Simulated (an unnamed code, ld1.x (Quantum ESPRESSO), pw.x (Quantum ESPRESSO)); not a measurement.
# pw.x on fcc C: one setting changed

Potential: ultrasoft, ld1.x (Quantum ESPRESSO) 7.5, PBE; core [He], reference 2s2 2p2; waves: 2s (bound): rcut 0.80, rcutus 1.05 bohr; 2s channel at 1 Ry: rcut 0.80, rcutus 1.05 bohr; 2p (bound): rcut 1.45, rcutus 1.85 bohr; 2p channel at 1.15 Ry: rcut 1.45, rcutus 1.85 bohr; 3d channel at 0.45 Ry: rcut 1.40, rcutus 1.65 bohr; 3d channel at 2.6 Ry: rcut 1.40, rcutus 1.65 bohr; local part: all-electron potential smoothed inside 1.45 bohr (lloc = -1); core correction: Bessel-smoothed model core inside 0.50 bohr; augmentation: PSQ, inside the norm-conserving radii.

The reference run (k-mesh 18³, cutoffs 45/740 Ry, Fermi–Dirac 0.01 Ry, mixing_beta 0.4, conv_thr 1e-9, no spin) gives -3.60 GPa at 7.456 Å³/atom, where all-electron LAPW gives -2.58 GPa. This run, with its own iteration cap, changes ecutrho/ecutwfc to 1, a wrong or extreme entry chosen on purpose.

```
&control
  calculation='scf', prefix='x', pseudo_dir='./', outdir='./tmp', tstress=.true., disk_io='none'
/
&system
  ibrav=0, nat=1, ntyp=1, ecutwfc=45, ecutrho=45, nbnd=9,
  occupations='smearing', smearing='fd', degauss=0.01
/
&electrons
  conv_thr=1e-09, mixing_beta=0.4, electron_maxstep=70
/
ATOMIC_SPECIES
C 1.0 C.UPF
CELL_PARAMETERS angstrom
  0.00000000 1.55057211 1.55057211
  1.55057211 0.00000000 1.55057211
  1.55057211 1.55057211 0.00000000
ATOMIC_POSITIONS crystal
C 0.0000 0.0000 0.0000
K_POINTS automatic
18 18 18 0 0 0
```

```bash
pw.x < C.scf.in > C.scf.out
```

How does the run end?

It stops with "set_cutoff: ecutrho <= ecutwfc?!?".

```
Error in routine set_cutoff (1):
     ecutrho <= ecutwfc?!?
```

The run took about 0.1 s on one core of a shared host (Neoverse-V1, 32 threads, 247 GiB, load 18).
